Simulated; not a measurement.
This Sn2As structure is the end of a relaxation. The cell was found from a structure generator's guess, not taken from experiment.

The calculation used DFT PBE, scalar-relativistic, plane waves, PAW. Cutoff 420 eV, Γ-centred mesh, Gaussian smearing, no spin polarisation.

The sheet is periodic along a and b; c holds vacuum.

```
CELL_PARAMETERS angstrom
3.73146 0.00000 0.00000
-1.86573 3.23154 0.00000
0.00000 0.00000 31.28311
ATOMIC_POSITIONS crystal
Sn 0.33333 0.66667 0.21182
Sn 0.66667 0.33333 0.33161
As 0.00000 0.00000 0.27171
```

The zero of energy is the elements' standard structures at the same level; no fitted shifts are applied. The references include grey tin.

Problem. What layer group does it have?

Solution. p-3m1 (No. 72). In-plane cell: a = 3.731 Å, b = 3.731 Å, γ = 120.0°, thickness 3.75 Å between the outermost nuclei. Sn at height 0.00 Å has 3 As at 2.86 Å; As at height 1.87 Å has 6 Sn at 2.86 Å.

Problem. What is its formation energy per atom?

Solution. +0.18 eV/atom. The separate elements lie lower, so it is unstable against them.

Problem. Is it a metal?

Solution. Yes, bands cross the Fermi level on the 12×12×1 mesh.

The last run used a 12×12×1 mesh for its 3-atom cell and Gaussian smearing of 0.10 eV. An odd number of electrons in the primitive cell allows no gap without spin; a larger cell or a magnetic state could open one. The cell is a metal run without spin; a magnetic state may lie lower. The reference form of As is held partly by dispersion forces, which this level lacks. Symmetry constrained the relaxation, so the result can be a saddle point.

Wall-clock times with 3 atoms in the input, where recorded: PBE single point, 8.4 s; PBE cell relaxation (3 runs), 56 s to 1.8 min each. They ran on one thread of Arm Neoverse N1. Launch command: `dft run input.yaml --threads 1 --pin off --max-ram 2560MiB --backend cpu --events-out ev --progress --plain --runs-dir out`. This isn't a like-for-like benchmark. The hosts were shared with other jobs. The program was a development build.
